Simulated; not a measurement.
Theory: DFT PBE, scalar-relativistic, plane waves, PAW. Plane waves to 420 eV, a 4×4×4 mesh through Γ for the 8-atom cell and 0.02 eV Gaussian smearing; no spin polarisation.

Formation energies are uncorrected and count from the elements' standard states at the same level.

Q: Give a relaxed trial structure of a cubic semiconductor that holds Zn and 2 more elements, with a gap near 0.7 eV, a formation energy near −0.46 eV/atom and about 34 Å³ per atom, in a cell of 8 atoms. Its symmetry should be P-43m (No. 215).

A: ZnCd3Te4, space group P-43m (No. 215). Zn has 4 Te at 2.70 Å; around Cd lie 4 Te at 2.86 Å; Te has 1 Zn at 2.70 Å and 3 Cd at 2.86 Å.

```
Zn Cd Te
1.0
     6.50740    0.00000    0.00000
     0.00000    6.50740    0.00000
     0.00000    0.00000    6.50740
Zn Cd Te
1 3 4
Direct
  0.50000 0.50000 0.50000
  0.50000 0.00000 0.00000
  0.00000 0.00000 0.50000
  0.00000 0.50000 0.00000
  0.73967 0.26033 0.73967
  0.73967 0.73967 0.26033
  0.26033 0.26033 0.26033
  0.26033 0.73967 0.73967
```

The volume per atom is 34.45 Å³. The density is 5.50 g/cm³, the formation energy is −0.458 eV/atom and the gap on the 4×4×4 mesh of the 8-atom cell is 0.67 eV.

The structure comes from a generated guess, relaxed at this level; another structure or a mixture of phases may lie lower. The answer needn't be unique; the calculation gave this one.

Spin–orbit coupling, which can matter for Te, is left out. Kohn–Sham gaps at this level usually fall short of measured ones. The missing spin–orbit coupling can work the other way here. The reference form of Te is held partly by dispersion forces, which this level lacks. A structure relaxed within its symmetry needn't be a true minimum.

Wall times with 8 atoms in the input, where recorded: PBE single point, 13 s; PBE cell relaxation (2 runs), 96 s to 1.7 min each. They ran on one thread of Intel Xeon at 2.7 GHz. Launch command: `dft run input.yaml --threads 1 --pin off --max-ram 2560MiB --backend cpu --events-out ev --progress --plain --runs-dir out`. Each time covers all that its run computed. The hosts were shared with other jobs. The program was a development build.
